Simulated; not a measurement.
# Zn, omega (AlB2-type): geometry optimisation

Level of theory: DFT, LDA (PW92), plane waves (420 eV) with PAW, scalar-relativistic. The PAW files were generated under PBE, with cores re-solved for the functional.

k-point mesh 8×8×12, Fermi-Dirac smearing 0.1 eV, no spin polarisation. Cell and atoms relax.

Starting structure:

```cif
data_structure
_symmetry_space_group_name_H-M 'P 1'
_symmetry_Int_Tables_number 1
_cell_length_a 4.4132
_cell_length_b 4.4132
_cell_length_c 2.7053
_cell_angle_alpha 90.000
_cell_angle_beta 90.000
_cell_angle_gamma 120.000
_cell_volume 45.63
loop_
_atom_site_label
_atom_site_type_symbol
_atom_site_fract_x
_atom_site_fract_y
_atom_site_fract_z
_atom_site_occupancy
Zn1 Zn 0.00000 0.00000 0.00000 1
Zn2 Zn 0.33333 0.66667 0.50000 1
Zn3 Zn 0.66667 0.33333 0.50000 1
```

The pressure at the start is -6.7 GPa. By how much does the volume change?

From 15.21 to 13.87 Å³ per atom, -8.8 %. The final cell has a = 4.289 Å, c = 2.612 Å (c/a = 0.609).

How much energy does the relaxation gain?

30.9 meV per atom.

Timing: the run behind this (3 atoms in its input) took 8.4 s of wall time on 2 threads (processor not recorded). The program was a development build.
